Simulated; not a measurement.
This run works on a proposed trial structure, not on a known crystal.

Input and command of a plane-wave DFT calculation:

```yaml
crystal:
  lattice:
    - [1.5202180963, 0.8776983271, 12.3882340121]
    - [-1.5202180963, 0.8776983271, 12.3882340121]
    - [0.0, -1.7553966542, 12.3882340121]
  atoms:
    - { symbol: Si, position: [0.3966839569, 0.3966839569, 0.3966839569] }
    - { symbol: Si, position: [0.7990580999, 0.7990580999, 0.7990580999] }
    - { symbol: Si, position: [0.6037644042, 0.6037644042, 0.6037644042] }
    - { symbol: Si, position: [0.2015036448, 0.2015036448, 0.2015036448] }
    - { symbol: C, position: [0.003060586, 0.003060586, 0.003060586] }
    - { symbol: C, position: [0.0449418538, 0.0449418538, 0.0449418538] }
    - { symbol: C, position: [0.4478580271, 0.4478580271, 0.4478580271] }
    - { symbol: C, position: [0.2527479933, 0.2527479933, 0.2527479933] }
    - { symbol: C, position: [0.8502772131, 0.8502772131, 0.8502772131] }
    - { symbol: C, position: [0.655104221, 0.655104221, 0.655104221] }
basis:
  ecutwfc: 420
kpoints:
  mp_grid: { grid: [12, 12, 12] }
hamiltonian:
  xc: pbe
scf:
  occupations: { method: gaussian, width: 0.02 }
output:
  forces: true
  stress: true
  eigenvalues: true
relax:
  adjacent_minimum: "off"
  f_tol: 0.01
  max_steps: 30
  cell: { stress_tol: 0.1, fix: [volume] }
```

```bash
dft run input.yaml --threads 1 --pin off --max-ram 2560MiB --backend cpu --events-out ev --progress --plain --runs-dir out
```

Processor: Arm Neoverse V2, 1 thread, on a host shared with other jobs.

**Question.** Estimate time, memory and problem size.

**Answer.** About 4.9 min, peak memory 0.69 GiB. It solves 30 bands at 189 k points (after reduction by symmetry) with about 1931 plane waves, in 31 SCF iterations over 5 ionic steps.
